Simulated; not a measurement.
Theory: DFT PBE, scalar-relativistic, plane waves, PAW. All cells share a 420 eV cutoff and Γ-centred k meshes spaced at most about 0.3 Å⁻¹ (about 0.25 or finer for metals, 2π included). No spin polarisation.

Temperature and zero-point effects are left out.

Question: Order these relaxed structures of Ge₂TeO₄ by energy, lowest first, with the energy over the lowest of them.
A.

```cif
data_structure
_symmetry_space_group_name_H-M 'Amm2'
_symmetry_Int_Tables_number 38
_cell_length_a 5.6445
_cell_length_b 6.1007
_cell_length_c 9.5445
_cell_angle_alpha 90.000
_cell_angle_beta 90.000
_cell_angle_gamma 90.000
_cell_volume 328.66
loop_
_atom_site_label
_atom_site_type_symbol
_atom_site_symmetry_multiplicity
_atom_site_Wyckoff_symbol
_atom_site_fract_x
_atom_site_fract_y
_atom_site_fract_z
_atom_site_occupancy
Ge1 Ge 2 b 0.50000 0.50000 0.42067 1
Ge2 Ge 2 a 0.00000 0.50000 0.19315 1
Te1 Te 2 a 0.00000 0.50000 0.73203 1
O1 O 4 c 0.74267 0.50000 0.29603 1
O2 O 4 d 0.00000 0.25082 0.09194 1
```

B.

```cif
data_structure
_symmetry_space_group_name_H-M 'P6_322'
_symmetry_Int_Tables_number 182
_cell_length_a 5.5752
_cell_length_b 5.5752
_cell_length_c 9.3681
_cell_angle_alpha 90.000
_cell_angle_beta 90.000
_cell_angle_gamma 120.000
_cell_volume 252.17
loop_
_atom_site_label
_atom_site_type_symbol
_atom_site_symmetry_multiplicity
_atom_site_Wyckoff_symbol
_atom_site_fract_x
_atom_site_fract_y
_atom_site_fract_z
_atom_site_occupancy
Ge1 Ge 4 f 0.66667 0.33333 0.93890 1
Te1 Te 2 b 0.00000 0.00000 0.25000 1
O1 O 6 g 0.58416 0.58416 0.00000 1
O2 O 2 c 0.66667 0.33333 0.75000 1
```

C.

```cif
data_structure
_symmetry_space_group_name_H-M 'P-42m'
_symmetry_Int_Tables_number 111
_cell_length_a 4.1633
_cell_length_b 4.1633
_cell_length_c 9.9094
_cell_angle_alpha 90.000
_cell_angle_beta 90.000
_cell_angle_gamma 90.000
_cell_volume 171.76
loop_
_atom_site_label
_atom_site_type_symbol
_atom_site_symmetry_multiplicity
_atom_site_Wyckoff_symbol
_atom_site_fract_x
_atom_site_fract_y
_atom_site_fract_z
_atom_site_occupancy
Ge1 Ge 2 f 0.00000 0.50000 0.50000 1
Te1 Te 1 a 0.00000 0.00000 0.00000 1
O1 O 4 n 0.75002 0.75002 0.39828 1
```

Answer: C (0 meV/atom), A (65 meV/atom), B (116 meV/atom). Forms: C P-42m; A Amm2; B P6_322. Counting O atoms around Ge and Te (those within 1.25 times the shortest such distance or 1.15 times the sum of covalent radii, 1.27 where that leaves under three; a plus sign parts nearer from farther groups; the shortest distance is added where it exceeds 1.18 times the sum of covalent radii; a slash parts the counts of unlike sites): C has Ge 4, Te 4+8 from 4.2 Å; A has Ge 2/4, Te 2; B has Ge 4, Te 9+6 from 3.2 Å. All come from invented guesses. The lowest form computed isn't among them: it has space group P1 (No. 1), 25.2 Å³/atom and lies 184 meV/atom below the best shown.

No dispersion correction is applied, so the spacing and binding between layers, chains or molecules are poorly described (P-42m, Amm2), and this can change margins and order among such cells. Spin–orbit coupling, which can matter for Te, is left out. Te stands nearly free of neighbours here, and without spin polarisation the energy of such atoms comes out too high. Cells relaxed within their symmetry can be saddle points. Some structure types and database cells were kept out of the candidates from the start, so a known form may be missing.
